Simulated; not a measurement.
An input:

```yaml
crystal:
  lattice:
    - [-2.0372753432, 2.0372753432, 2.0372753432]
    - [2.0372753432, -2.0372753432, 2.0372753432]
    - [2.0372753432, 2.0372753432, -2.0372753432]
  atoms:
    - { symbol: Tl, position: [0.0, 0.0, 0.0] }
hamiltonian:
  xc: rpbe
  pseudopotentials:
    kind: paw
    paw:
      Tl: "pseudopotentials/Tl.paw"
basis:
  ecutwfc: 420
  fft_grid_basis: typed
kpoints:
  mp_grid: { grid: [12, 12, 12], shift: [0, 0, 0] }
magnetization:
  spin_polarized: false
scf:
  occupations: { method: fermi_dirac, width: 0.1 }
  lower_state_search: "off"
output:
  stress: true
```

Terminal output

```
Engine: dft, aarch64-unknown-linux-gnu
Pseudopotentials: kind: paw
Pseudopotential: Tl, paw, valence charge 13, recommended cutoff 420 eV (normal) 
Functional definition: RPBE
  parameter kappa = 0.804
  parameter beta = 0.06672455060314922
  exchange = rpbe_x(kappa = kappa, mu = beta*pi^2/3)
  correlation = pbe_c(beta = beta)
Crystal: 1 atoms, lattice volume = 33.823 Å³
Basis set: ecut = 420 eV, 675 PW (Γ)
Bands: 11, of which v1, the nominal top of the filled ones, is band 7 counted from 1 (6 counted from 0)
Symmetry: 48 space group operations
Space group: Im-3m (ITA 229), of the structure as read, at distance tolerance 3.2e-5 Å
k-points: 72 of 1728
Non-local potential: Tl, projectors of the file, l = 0: 2, l = 1: 2, l = 2: 2, l = 3: 1
PAW form: soft (Blöchl's): semilocal exchange-correlation on the pseudo side does not see the compensation charge
PAW frozen core: Tl, regenerated for the run's functional, and the local potential with it (the file was generated under x = pbe(κ = 0.804, μ = 0.2195149727645171), c = pbe(β = 0.06672455060314922))
PAW one-centre angular grid: Tl, 590 points (default); XC on 64 Gauss nodes
Initial density: superposition of atomic densities (neutral atoms: chi_scale 0, normalization atom), corrected by the library's trained network
Initial wavefunctions: pseudopotential atomic-orbital guess
Functional: x = rpbe, c = pbe(β = 0.06672455060314922)
SCF iter   1: F=—  HF=-11459.116040 eV  |F-HF|=—  |Δ(HF+E_count)|=         —  Δρ=1.80e-3  dr2=1.41e-3  ethr=1.77e-3  ⟨swp⟩=5.5  Hψ=4954  notcnv=0
SCF iter   2: F=—  HF=-11459.115039 eV  |F-HF|=—  |Δ(HF+E_count)|=   1.00e-3  Δρ=7.97e-4  dr2=2.58e-4  ethr=1.09e-5  ⟨swp⟩=2.5  Hψ=1799  notcnv=0
SCF iter   3: F=—  HF=-11459.114943 eV  |F-HF|=—  |Δ(HF+E_count)|=   9.58e-5  Δρ=1.77e-4  dr2=1.57e-5  ethr=1.99e-6  ⟨swp⟩=2.4  Hψ=1279  notcnv=0
SCF iter   4: F=—  HF=-11459.114951 eV  |F-HF|=—  |Δ(HF+E_count)|=   7.08e-6  Δρ=1.13e-4  dr2=4.73e-6  ethr=1.21e-7  ⟨swp⟩=2.0  Hψ=1189  notcnv=0
SCF iter   5: F=—  HF=-11459.114952 eV  |F-HF|=—  |Δ(HF+E_count)|=   1.81e-6  Δρ=2.32e-5  dr2=2.38e-7  ethr=3.64e-8  ⟨swp⟩=2.5  Hψ=1243  notcnv=0
SCF iter   6: F=-11459.114953 eV  HF=-11459.114953 eV  |F-HF|=2.62e-9  |Δ(HF+E_count)|=   1.75e-7  Δρ=2.54e-6  dr2=1.43e-9  ethr=7.69e-10  ⟨swp⟩=4.0  Hψ=2411  notcnv=0
SCF 1 converged in 6 iterations: F = -11459.114953 eV  dr2 = 1.43e-9
SCF converged after 6 iterations
Free energy (F): -11459.114953 eV
Harris-Foulkes:  -11459.114953 eV  (|F-HF|=2.62e-9)
Internal energy: -11459.092576 eV  (E = F + TS)
E sigma→0 (E₀):  -11459.103764 eV
Entropy (-TS):   -0.022376 eV (-22.376 meV/atom)
Fermi energy:    8.369670 eV
--- Per-component energies (eV) ---
  E_band       = -17.520579
  E_kinetic    = 332.768598
  E_local      = -971.498549  (includes V_loc(G=0)·N_el)
  E_nonlocal   = 316.803583
  E_hartree    = 358.861029
  E_xc         = -230.755055
  E_vxc        = -141.204116  (∫ρ·V_xc dr)
  E_paw        = -10178.598586  (= ΣΔE_a)
  E_vpaw       = -272.112968  (= ΣTr[D̂ρ^β])
  E_aug_tail   = 0.000034  (compensation charges beyond the density's cutoff)
  E_ewald      = -1086.772648
  E_core_change = 0.099018  (= ΣΔE_core)
  E_smearing   = -0.022376  (= −TS)
  E_closure    = 0.000000  (closes the sum)
  Σ components = -11459.114953   (vs F -11459.114953, Δ=0.00e0)
--- Stress (GPa, compression-positive) ---
       -0.023540       0.000000      -0.000000
        0.000000      -0.023540       0.000000
       -0.000000      -0.000000      -0.023540
  P = ⅓ Tr σ = -0.0235 GPa (-0.235 kbar)
```

Time and hardware: the RPBE equation of state behind this took 1.1 s (wall time) on 2 threads (processor not recorded). The program was a development build.
